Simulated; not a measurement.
The calculation used an electronic-structure code, DFT PBE, scalar-relativistic, plane waves, PAW. Cutoff 420 eV, Γ-centred meshes of about 0.25 Å⁻¹ or finer for metals and 0.3 Å⁻¹ for insulators (2π included), Gaussian smearing. No spin polarisation.

This relaxed Hf4H3 cell comes from a structure search over trial cells.

```yaml
crystal:
  lattice:
    - [4.59735, 0.00000, 0.00000]
    - [0.00000, 4.59735, 0.00000]
    - [0.00000, 0.00000, 4.68955]
  atoms:
    - { symbol: Hf, position: [0.25614, 0.25614, 0.26073] }
    - { symbol: Hf, position: [0.74386, 0.74386, 0.26073] }
    - { symbol: Hf, position: [0.74386, 0.25614, 0.73927] }
    - { symbol: Hf, position: [0.25614, 0.74386, 0.73927] }
    - { symbol: H, position: [0.00000, 0.00000, 0.00000] }
    - { symbol: H, position: [0.00000, 0.00000, 0.50000] }
    - { symbol: H, position: [0.50000, 0.50000, 0.00000] }
```

Question: Does it survive phonon and random-displacement tests?

Answer: As far as tested, yes. The phonons at Γ show no imaginary mode. (Phonon run: 8×8×8 k mesh, Gaussian smearing of 0.10 eV.) After random moves of the atoms it relaxes back. Other q points weren't tested. The optical modes at Γ run from 103 to 1361 cm⁻¹. Hf is surrounded by 3 H at 2.00–2.07 Å and 10 Hf at 3.17–3.33 Å; H on its first site is surrounded by 4 Hf at 2.07 Å and 2 H at 2.34 Å; H on its second site has 4 Hf at 2.01 Å and 2 H at 2.34 Å; H on its third site is surrounded by 4 Hf at 2.00 Å.

Spin–orbit coupling, which can matter for Hf, is left out. Phonons of metals hang on the k mesh and the smearing.

Wall times, where recorded: PBE cell relaxation (7 atoms), 3.7 min on one thread; PBE phonon run, 13 min on 3 threads. They ran on AMD EPYC 7R43 (Zen 3). Launch command of the longer: `dft run input.yaml --threads 3 --pin off --max-ram 7680MiB --backend cpu --events-out ev --progress --plain --runs-dir out`. Each time covers all that its run computed. The hosts were shared, and the program was a development build.
